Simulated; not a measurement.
An ordered 4-atom cell of Li2IF on the rocksalt lattice (P4/mmm), relaxed with r2SCAN. It is tetragonal, P4/mmm (No. 123); conventional cell a = 3.888 Å, c = 5.178 Å, 19.57 Å³ an atom. F has 6 Li at 2.59–2.75 Å; Li has 2 F at 2.59 Å and 4 I at 2.75 Å; I has 6 Li at 2.59–2.75 Å; Li has 2 I at 2.59 Å and 4 F at 2.75 Å.

```cif
data_structure
_symmetry_space_group_name_H-M 'P4/mmm'
_symmetry_Int_Tables_number 123
_cell_length_a 3.8884
_cell_length_b 3.8884
_cell_length_c 5.1775
_cell_angle_alpha 90.000
_cell_angle_beta 90.000
_cell_angle_gamma 90.000
_cell_volume 78.28
loop_
_atom_site_label
_atom_site_type_symbol
_atom_site_symmetry_multiplicity
_atom_site_Wyckoff_symbol
_atom_site_fract_x
_atom_site_fract_y
_atom_site_fract_z
_atom_site_occupancy
F1 F 1 a 0.00000 0.00000 0.00000 1
Li1 Li 1 b 0.00000 0.00000 0.50000 1
I1 I 1 d 0.50000 0.50000 0.50000 1
Li2 Li 1 c 0.50000 0.50000 0.00000 1
```

The questions ask for values computed with an electronic-structure code on this geometry. These are computed values for a non-magnetic cell that may be hypothetical; none is a measurement.

(1) What gap does PBE give, and where are the band edges?

(2) What does HSE06 give for the gap (4×4×4 mesh)?

(3) What does PBE0 give for the gap (4×4×4 mesh)?

(4) What does G0W0@PBE with 233 empty bands, a screening cutoff of 120 eV and a 4×4×4 mesh give?

(5) Roughly how does the cost of the PBE+SOC run (6×6×6) compare with r2SCAN's (6×6×6)?

(6) How do the levels compare, in gap and in cost?

Results:

(1) PBE gives a direct gap of 4.25 eV at R.

(2) The HSE06 gap is direct at R: 5.28 eV. The gap differs by +1.03 eV from PBE's.

(3) The PBE0 gap is direct at R: 5.98 eV. The gap differs by +1.73 eV from PBE's.

(4) 6.35 eV (PBE's gap over the path plus the quasiparticle shift read on the mesh). G0W0 moves the gap on the mesh from 4.24 eV (PBE) to 6.34 eV (direct at R). Renormalisation factors Z lie between 0.72 and 0.84. G0W0 values are finite-basis, finite-mesh values.

(5) About 3 times as much (30 core-seconds against 10 core-seconds, on 2 threads of Arm Neoverse V2 (shared host)).

(6) Taking G0W0@PBE (233 empty bands, 120 eV, 4×4×4), 6.35 eV, as the yardstick (a computed one, not at the basis limit), PBE0 comes nearest, -0.37 eV off, at about 8 times r2SCAN's cost; G0W0 itself took about 14 times r2SCAN's cost. The others: HSE06 -1.07, r2SCAN -1.54, PBE -2.10 eV. The yardstick's own error is a tenth of an eV or more. r2SCAN covers 55 % of the step from PBE to HSE06, while HSE06 needs about 8 times r2SCAN's cost (on a coarser mesh). For gaps to 0.1 eV, spin-orbit coupling (up to 0.10 eV here) has to be included. Among these functionals the gap stays direct.

Only the levels marked +SOC include spin-orbit coupling.

The meshes of the hybrids are coarse, so their gaps aren't converged to the digits shown.
